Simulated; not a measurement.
## In2AsN (ordering on wurtzite) by several functionals

All numbers come from an electronic-structure code. Simulation only: non-magnetic, and no claim that this is the phase found in nature.

In2AsN as one 8-atom ordering (Pmc2_1) on the wurtzite lattice, relaxed with r2SCAN. The symmetry is Pmc2_1 (No. 26, orthorhombic); conventional cell a = 3.908 Å, b = 6.794 Å, c = 6.395 Å, 21.22 Å³ an atom. Around N lie 4 In at 2.18–2.24 Å; around As lie 4 In at 2.59–2.64 Å; around In lie 2 N at 2.18 Å and 2 As at 2.59 Å; around In lie 2 N at 2.24 Å and 2 As at 2.63–2.64 Å.

```
CELL_PARAMETERS angstrom
3.90809 0.00000 0.00000
0.00000 6.79397 0.00000
0.00000 0.00000 6.39490
ATOMIC_POSITIONS crystal
N 0.00000 0.65481 0.99796
As 0.50000 0.17419 0.00200
As 0.50000 0.82581 0.50200
N 0.00000 0.34519 0.49796
In 0.00000 0.62938 0.33822
In 0.50000 0.20456 0.41181
In 0.50000 0.79544 0.91181
In 0.00000 0.37062 0.83822
```

Relaxed lattice by functional, symmetry kept:

| functional | k mesh | a (Å) | b (Å) | c (Å) | volume (Å³/atom) |
| --- | --- | --- | --- | --- | --- |
| PBE | 6×4×4 | 3.951 | 6.884 | 6.458 | 21.95 |
| r2SCAN | 6×4×4 | 3.908 | 6.794 | 6.395 | 21.22 |

Gaps on the r2SCAN cell, each the least over its mesh and the special points:
```csv
level,k mesh,gap (eV),kind,edges,least direct gap (eV),rough cost
PBE,6×4×4,none (overlap 0.06),–,–,–,90 core-seconds
PBE+SOC,6×4×4,none (overlap 0.06),–,–,–,5 core-minutes
r2SCAN,6×4×4,none (overlap 0.03),–,–,–,60 core-seconds
```
All runs use a smearing of 0.02 eV.
Wave cutoffs: 420 eV, 500 eV (r2SCAN).
Points off the special ones are mesh points or PBE's searched band edges, reused at the other levels. Set aside, since their points miss a band edge that the other levels read or their mesh is too coarse: HSE06.
Costs come from shared machines and give only the order; PBE's includes the band path. The runs had 4 threads of Arm Neoverse V2 (shared host).

With r2SCAN the bands overlap by 0.03 eV (counted from 1, band 46 peaks at Y–Γ (0.60 of the way from Y) and band 47 bottoms out at Γ): no gap. With PBE+SOC the bands overlap by 0.06 eV (counted from 1, band 92 peaks at Y–Γ (0.50 of the way from Y) and band 93 bottoms out at Γ–X (0.10 of the way from Γ)): no gap.

No level opens a gap, but no hybrid is among them, and semilocal functionals can close a real gap.

Only the levels marked +SOC include spin-orbit coupling.
